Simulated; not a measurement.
**Mg started on a Ga site in wurtzite GaN, 96 atoms, charge 0**

All numbers come from an electronic-structure code (PAW, plane waves, no spin–orbit coupling) at the single k point (¼, ¼, ¼) without its symmetry partners. The atoms were relaxed with PBEsol in a fixed cell; other functionals are single points on those atoms unless said otherwise. The valence top and gap of the host come from its small cell on a dense mesh, with the band extrema sought between the mesh points, lined up by the mean potential, PBEsol gap 1.87 eV, r²SCAN gap 2.35 eV.

Relaxed structure:

```yaml
crystal:
  lattice:
    - [9.54824, 0.00000, 0.00000]
    - [0.00000, 11.02535, 0.00000]
    - [0.00000, 0.00000, 10.37124]
  atoms:
    - { symbol: Ga, position: [0.16710, 0.08319, 0.25031] }
    - { symbol: Ga, position: [0.16704, 0.08337, 0.74994] }
    - { symbol: Ga, position: [0.00060, 0.33364, 0.25051] }
    - { symbol: Ga, position: [0.00054, 0.33345, 0.74971] }
    - { symbol: Ga, position: [0.50026, 0.08322, 0.25019] }
    - { symbol: Ga, position: [0.50020, 0.08346, 0.74948] }
    - { symbol: Ga, position: [0.33278, 0.33251, 0.25087] }
    - { symbol: Ga, position: [0.33531, 0.33384, 0.75045] }
    - { symbol: Ga, position: [0.16742, 0.58315, 0.25017] }
    - { symbol: Ga, position: [0.16753, 0.58301, 0.74954] }
    - { symbol: Ga, position: [0.00047, 0.83310, 0.25002] }
    - { symbol: Ga, position: [0.00043, 0.83297, 0.75019] }
    - { symbol: Ga, position: [0.83380, 0.08335, 0.25029] }
    - { symbol: Ga, position: [0.83367, 0.08345, 0.74998] }
    - { symbol: Ga, position: [0.66827, 0.33274, 0.25036] }
    - { symbol: Ga, position: [0.66581, 0.33393, 0.75067] }
    - { symbol: Ga, position: [0.50082, 0.58456, 0.25058] }
    - { symbol: Ga, position: [0.50073, 0.58195, 0.75041] }
    - { symbol: Ga, position: [0.33365, 0.83319, 0.25021] }
    - { symbol: Ga, position: [0.33384, 0.83310, 0.74989] }
    - { symbol: Ga, position: [0.83385, 0.58323, 0.25005] }
    - { symbol: Ga, position: [0.83356, 0.58314, 0.74947] }
    - { symbol: Ga, position: [0.66738, 0.83328, 0.25019] }
    - { symbol: Ga, position: [0.66705, 0.83323, 0.74988] }
    - { symbol: Ga, position: [0.99989, 0.16701, 0.49972] }
    - { symbol: Ga, position: [0.00014, 0.16671, 0.00008] }
    - { symbol: Ga, position: [0.33159, 0.16710, 0.49933] }
    - { symbol: Ga, position: [0.33332, 0.16625, 0.99995] }
    - { symbol: Ga, position: [0.16769, 0.41559, 0.49963] }
    - { symbol: Ga, position: [0.16671, 0.41653, 0.99987] }
    - { symbol: Ga, position: [0.00011, 0.66574, 0.50004] }
    - { symbol: Ga, position: [0.00029, 0.66621, 0.99988] }
    - { symbol: Ga, position: [0.66709, 0.16685, 0.49969] }
    - { symbol: Ga, position: [0.66677, 0.16627, 0.99990] }
    - { symbol: Ga, position: [0.50009, 0.41655, 0.99985] }
    - { symbol: Ga, position: [0.33442, 0.66692, 0.49962] }
    - { symbol: Ga, position: [0.33341, 0.66666, 0.99984] }
    - { symbol: Ga, position: [0.16570, 0.91613, 0.50041] }
    - { symbol: Ga, position: [0.16674, 0.91648, 0.99998] }
    - { symbol: Ga, position: [0.83266, 0.41577, 0.49976] }
    - { symbol: Ga, position: [0.83375, 0.41660, 0.99985] }
    - { symbol: Ga, position: [0.66570, 0.66747, 0.49943] }
    - { symbol: Ga, position: [0.66719, 0.66671, 0.99983] }
    - { symbol: Ga, position: [0.49987, 0.91669, 0.49980] }
    - { symbol: Ga, position: [0.50016, 0.91661, 0.99995] }
    - { symbol: Ga, position: [0.83402, 0.91645, 0.50040] }
    - { symbol: Ga, position: [0.83360, 0.91657, 0.99994] }
    - { symbol: N, position: [0.00040, 0.16674, 0.18834] }
    - { symbol: N, position: [0.00023, 0.16657, 0.68803] }
    - { symbol: N, position: [0.33361, 0.16556, 0.18750] }
    - { symbol: N, position: [0.33320, 0.16637, 0.68817] }
    - { symbol: N, position: [0.16651, 0.41701, 0.18744] }
    - { symbol: N, position: [0.16711, 0.41644, 0.68828] }
    - { symbol: N, position: [0.00060, 0.66659, 0.18813] }
    - { symbol: N, position: [0.00046, 0.66648, 0.68813] }
    - { symbol: N, position: [0.66698, 0.16558, 0.18760] }
    - { symbol: N, position: [0.66709, 0.16639, 0.68831] }
    - { symbol: N, position: [0.50046, 0.41664, 0.18874] }
    - { symbol: N, position: [0.50047, 0.41657, 0.69541] }
    - { symbol: N, position: [0.33306, 0.66700, 0.18747] }
    - { symbol: N, position: [0.33382, 0.66678, 0.68825] }
    - { symbol: N, position: [0.16686, 0.91649, 0.18810] }
    - { symbol: N, position: [0.16672, 0.91642, 0.68851] }
    - { symbol: N, position: [0.83451, 0.41699, 0.18746] }
    - { symbol: N, position: [0.83368, 0.41648, 0.68831] }
    - { symbol: N, position: [0.66816, 0.66715, 0.18741] }
    - { symbol: N, position: [0.66711, 0.66696, 0.68815] }
    - { symbol: N, position: [0.50040, 0.91632, 0.18823] }
    - { symbol: N, position: [0.50029, 0.91655, 0.68802] }
    - { symbol: N, position: [0.83401, 0.91665, 0.18810] }
    - { symbol: N, position: [0.83393, 0.91654, 0.68848] }
    - { symbol: N, position: [0.16528, 0.08148, 0.43825] }
    - { symbol: N, position: [0.16646, 0.08298, 0.93813] }
    - { symbol: N, position: [0.00029, 0.33345, 0.43830] }
    - { symbol: N, position: [0.00026, 0.33306, 0.93790] }
    - { symbol: N, position: [0.49978, 0.08321, 0.43830] }
    - { symbol: N, position: [0.50011, 0.08305, 0.93775] }
    - { symbol: N, position: [0.32595, 0.32893, 0.43503] }
    - { symbol: N, position: [0.33285, 0.33267, 0.93950] }
    - { symbol: N, position: [0.16713, 0.58328, 0.43830] }
    - { symbol: N, position: [0.16692, 0.58325, 0.93777] }
    - { symbol: N, position: [0.99997, 0.83237, 0.43820] }
    - { symbol: N, position: [0.00016, 0.83300, 0.93832] }
    - { symbol: N, position: [0.83442, 0.08225, 0.43825] }
    - { symbol: N, position: [0.83377, 0.08310, 0.93817] }
    - { symbol: N, position: [0.67506, 0.32881, 0.43485] }
    - { symbol: N, position: [0.66769, 0.33272, 0.93961] }
    - { symbol: N, position: [0.50049, 0.59187, 0.43495] }
    - { symbol: N, position: [0.50038, 0.58410, 0.93944] }
    - { symbol: N, position: [0.33253, 0.83455, 0.43822] }
    - { symbol: N, position: [0.33344, 0.83351, 0.93807] }
    - { symbol: N, position: [0.83344, 0.58330, 0.43826] }
    - { symbol: N, position: [0.83374, 0.58327, 0.93768] }
    - { symbol: N, position: [0.66784, 0.83508, 0.43818] }
    - { symbol: N, position: [0.66697, 0.83359, 0.93805] }
    - { symbol: Mg, position: [0.49970, 0.41677, 0.49876] }
```

Chemical potentials μ are those of reference phases of the elements at zero temperature by the same functional (the usual solids, diamond for C, grey Sn, and the molecules H2, N2, O2, F2, Cl2, Br2 and S8).

| functional | E(defect) − E(host) − Σ nμ + q·E_VBM (eV) | monopole (eV) | alignment (eV) | formation energy at E_F = VBM (eV) | moment (μB) | wall time, shared host |
| --- | --- | --- | --- | --- | --- | --- |
| PBEsol | 1.25 | 0.00 | 0.00 | 1.25 | 0.9 | 7.9 s on NVIDIA H100 (relaxation) |

(1) Estimate the formation energy and moment that r²SCAN gives on these atoms.

r²SCAN one-electron levels near the gap (the ten most localised at most), from the host's valence top:

```csv
level (eV),spin,filling,atoms sharing it,element of the atom with most weight
-0.18,up,1.00,49.8,spread
-0.15,down,1.00,46.2,spread
-0.13,up,1.00,59.1,spread
-0.01,down,0.00,43.2,spread
```

PBEsol tends to spread a hole over several anions where a hybrid would trap it on one, and single points on PBEsol atoms lack that distortion.

All elements are taken at their own reference at once; growth conditions shift these energies, within the limits that competing phases set.

One k point and a cell of this size can leave errors of several tenths of an eV in such numbers.

Results:

(1) 1.27 eV at E_F = VBM, moment 1.0 μB.
